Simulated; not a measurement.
## BiTeI (Janus 1T monolayer) from LDA to hybrids

All numbers come from a PAW code. Simulation only: non-magnetic, and no claim that this is the phase found in nature.

Structure: BiTeI as a Janus 1T monolayer, at its r2SCAN minimum. In-plane lattice: a = 4.402 Å, b = 4.402 Å, γ = 120.0°; thickness between the outer nuclei 3.76 Å. Bi has 3 Te at 3.05 Å and 3 I at 3.27 Å; Te has 3 Bi at 3.05 Å; I has 3 Bi at 3.27 Å.

```xyz
3
Lattice="4.4018 0.0000 0.0000 -2.2009 3.8121 0.0000 0.0000 0.0000 30.7953" Properties=species:S:1:pos:R:3 pbc="T T F"
Bi    0.0000    0.0000    9.1244
Te    0.0000    2.5414   10.8162
I     2.2009    1.2707    7.0594
```
Periodic in the plane only; c spans the vacuum.

Relaxed lattice by functional, symmetry kept:
```csv
functional,k mesh,a (Å),thickness (Å)
PBE,6×6×1,4.426,3.77
r2SCAN,6×6×1,4.402,3.76
PBEsol,6×6×1,4.334,3.75
LDA,6×6×1,4.286,3.74
```

Gaps on the r2SCAN cell, each the least over its mesh and the special points:
```json
{"level": "LDA", "k mesh": "6×6×1", "gap (eV)": "1.41", "kind": "indirect", "edges": "K–Γ (0.72) → Γ", "least direct gap (eV)": "1.81"}
{"level": "PBE", "k mesh": "6×6×1", "gap (eV)": "1.52", "kind": "indirect", "edges": "K–Γ (0.70) → Γ", "least direct gap (eV)": "1.90"}
{"level": "PBE+SOC", "k mesh": "6×6×1", "gap (eV)": "0.67", "kind": "indirect", "edges": "K–Γ (0.72) → Γ–M (0.10)", "least direct gap (eV)": "0.79"}
{"level": "r2SCAN", "k mesh": "6×6×1", "gap (eV)": "1.82", "kind": "indirect", "edges": "K–Γ (0.72) → Γ", "least direct gap (eV)": "2.19"}
{"level": "HSE06", "k mesh": "6×6×1", "gap (eV)": "2.07", "kind": "indirect", "edges": "K–Γ (0.72) → Γ", "least direct gap (eV)": "2.46"}
{"level": "PBE0", "k mesh": "6×6×1", "gap (eV)": "2.68", "kind": "indirect", "edges": "K–Γ (0.72) → Γ", "least direct gap (eV)": "3.07"}
```
PBE: smearing of 0.02 eV; the others have fixed occupations.
Wave cutoffs: 420 eV, 500 eV (r2SCAN).
Points off the special ones are mesh points or PBE's searched band edges, reused at the other levels. Run but not listed, since they were read on a mesh alone, on too coarse a mesh, or into states of the vacuum: LC-ωPBE.

HSE06 gives an indirect gap of 2.07 eV, from K–Γ (0.72 of the way from K) to Γ; the least direct gap is 2.46 eV at Γ–M (0.10 of the way from Γ). Spin-orbit coupling changes the PBE gap by -0.858 eV, to 0.67 eV.

r2SCAN covers 55 % of the step from PBE to HSE06. For gaps to 0.1 eV, spin-orbit coupling (up to 1.11 eV here) has to be included. All these functionals give a gap of the same kind, indirect.

Only the levels marked +SOC include spin-orbit coupling.

The meshes of the hybrids are coarse, so their gaps aren't converged to the digits shown.

For some runs the program warns that the potential is rough where the density is thin, which bears on empty states near the vacuum.

Cost: 10 timed runs behind this (inputs of 3 atoms) took 4.7 s to 6 min of wall time each (median 17 s), on 4 threads of AMD EPYC 7R43 (Zen 3). Of these: LDA single point, 4.7 s; r2SCAN single point, 12 s; LDA relaxation, 16 s; PBE relaxation, 18 s; r2SCAN relaxation, 42 s; PBE0 single point, 6 min. Launch command: `dft run input.yaml --threads 4 --pin off --max-ram 5529MiB --backend cpu --events-out ev --progress --plain --runs-dir out`. Each time covers all that its run computed. The hosts were shared, and the program was a development build.
